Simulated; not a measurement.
Input

```yaml
crystal:
  lattice:
    - [0.0, 2.9115759376, 2.9115759376]
    - [2.9115759376, 0.0, 2.9115759376]
    - [2.9115759376, 2.9115759376, 0.0]
  atoms:
    - { symbol: Ti, position: [0.125, 0.125, 0.125] }
    - { symbol: Ti, position: [0.875, 0.875, 0.875] }
hamiltonian:
  xc: rpbe
  pseudopotentials:
    kind: paw
    paw:
      Ti: "pseudopotentials/Ti.paw"
basis:
  ecutwfc: 420
  fft_grid_basis: typed
kpoints:
  mp_grid: { grid: [15, 15, 15], shift: [0, 0, 0] }
magnetization:
  spin_polarized: false
scf:
  occupations: { method: fermi_dirac, width: 0.1 }
output:
  write_density: true
  write_potential: true
  elf: true
  volumetric_format: npy
```

Output

```
Engine: dft, aarch64-unknown-linux-gnu
Pseudopotentials: kind: paw
Pseudopotential: Ti, paw, valence charge 12, recommended cutoff 420 eV (normal) 
Functional definition: RPBE
  parameter kappa = 0.804
  parameter beta = 0.06672455060314922
  exchange = rpbe_x(kappa = kappa, mu = beta*pi^2/3)
  correlation = pbe_c(beta = beta)
Crystal: 2 atoms, lattice volume = 49.364 Å³
Basis set: ecut = 420 eV, 941 PW (Γ)
Bands: 16, of which v1, the nominal top of the filled ones, is band 12 counted from 1 (11 counted from 0)
Symmetry: 48 space group operations
Space group: Fd-3m (ITA 227), of the structure as read, at distance tolerance 3.7e-5 Å
k-points: 120 of 3375
Non-local potential: Ti, projectors of the file, l = 0: 3, l = 1: 2, l = 2: 3, l = 3: 1
PAW form: soft (Blöchl's): semilocal exchange-correlation on the pseudo side does not see the compensation charge
PAW frozen core: Ti, regenerated for the run's functional, and the local potential with it (the file was generated under x = pbe(κ = 0.804, μ = 0.2195149727645171), c = pbe(β = 0.06672455060314922))
PAW one-centre angular grid: Ti, 590 points (default); XC on 64 Gauss nodes
Initial density: superposition of atomic densities (neutral atoms: chi_scale 0, normalization atom), corrected by the library's trained network
Initial wavefunctions: pseudopotential atomic-orbital guess
Functional: x = rpbe, c = pbe(β = 0.06672455060314922)
SCF iter   1: F=—  HF=-5003.477578 eV  |F-HF|=—  |Δ(HF+E_count)|=         —  Δρ=5.45e-3  dr2=9.89e-3  ethr=1.77e-3  ⟨swp⟩=4.0  Hψ=7797  notcnv=0
SCF iter   2: F=—  HF=-5003.479610 eV  |F-HF|=—  |Δ(HF+E_count)|=   2.03e-3  Δρ=3.41e-3  dr2=4.49e-3  ethr=4.12e-5  ⟨swp⟩=1.2  Hψ=2905  notcnv=0
SCF iter   3: F=—  HF=-5003.480592 eV  |F-HF|=—  |Δ(HF+E_count)|=   9.83e-4  Δρ=4.90e-4  dr2=1.89e-4  ethr=1.87e-5  ⟨swp⟩=2.0  Hψ=2319  notcnv=0
SCF iter   4: F=—  HF=-5003.480564 eV  |F-HF|=—  |Δ(HF+E_count)|=   2.88e-5  Δρ=2.70e-4  dr2=2.13e-5  ethr=7.88e-7  ⟨swp⟩=3.0  Hψ=3735  notcnv=0
SCF iter   5: F=—  HF=-5003.480569 eV  |F-HF|=—  |Δ(HF+E_count)|=   5.26e-6  Δρ=1.14e-4  dr2=3.45e-6  ethr=8.87e-8  ⟨swp⟩=3.0  Hψ=3792  notcnv=0
SCF iter   6: F=—  HF=-5003.480572 eV  |F-HF|=—  |Δ(HF+E_count)|=   3.23e-6  Δρ=2.09e-5  dr2=2.65e-7  ethr=1.44e-8  ⟨swp⟩=2.0  Hψ=2467  notcnv=0
SCF iter   7: F=-5003.480572 eV  HF=-5003.480572 eV  |F-HF|=4.20e-9  |Δ(HF+E_count)|=   1.03e-7  Δρ=3.60e-6  dr2=5.17e-9  ethr=4.17e-10  ⟨swp⟩=2.0  Hψ=3936  notcnv=0
SCF 1 converged in 7 iterations: F = -5003.480572 eV  dr2 = 5.17e-9
SCF converged after 7 iterations
Free energy (F): -5003.480572 eV
Harris-Foulkes:  -5003.480572 eV  (|F-HF|=4.20e-9)
Internal energy: -5003.242869 eV  (E = F + TS)
E sigma→0 (E₀):  -5003.361721 eV
Entropy (-TS):   -0.237703 eV (-118.852 meV/atom)
Fermi energy:    8.423291 eV
--- Per-component energies (eV) ---
  E_band       = -428.007380
  E_kinetic    = 546.564348
  E_local      = -2298.444797  (includes V_loc(G=0)·N_el)
  E_nonlocal   = 22.494902
  E_hartree    = 944.294389
  E_xc         = -192.060901
  E_vxc        = -239.398941  (∫ρ·V_xc dr)
  E_paw        = -2107.817531  (= ΣΔE_a)
  E_vpaw       = -347.809714  (= ΣTr[D̂ρ^β])
  E_aug_tail   = 0.000263  (compensation charges beyond the density's cutoff)
  E_ewald      = -1918.169002
  E_core_change = -0.104540  (= ΣΔE_core)
  E_smearing   = -0.237703  (= −TS)
  E_closure    = -0.000000  (closes the sum)
  Σ components = -5003.480572   (vs F -5003.480572, Δ=0.00e0)
--- Band table (eV; the first three rows and the last of 120) ---
  k-point 0: bands = ["-48.4304", "-48.0448", "-24.8120", "-24.8120", "-24.8120", "-24.2129", "-24.2129", "-24.2129", "3.7950", "7.9388", "7.9388", "8.2898", "8.2898", "8.2898", "10.0047", "10.0047"]
  k-point 1: bands = ["-48.4273", "-48.0480", "-24.8154", "-24.8154", "-24.8120", "-24.2135", "-24.2094", "-24.2094", "3.8627", "7.8881", "7.8881", "8.2913", "8.3655", "8.3655", "9.9273", "9.9974"]
  k-point 2: bands = ["-48.4182", "-48.0573", "-24.8249", "-24.8249", "-24.8119", "-24.2153", "-24.1998", "-24.1998", "4.0632", "7.8093", "7.8093", "8.3002", "8.5068", "8.5068", "9.7027", "9.9894"]
  k-point 119: bands = ["-48.2524", "-48.2255", "-24.9635", "-24.9510", "-24.5484", "-24.4844", "-24.0761", "-24.0658", "6.8818", "6.9752", "8.2190", "8.4003", "8.8541", "9.1445", "9.2160", "9.3063"]
```

The run behind this (2 atoms in its input) took 2.4 s (wall time) on 2 threads of Arm Neoverse V2. The host was shared, and the program was a development build.
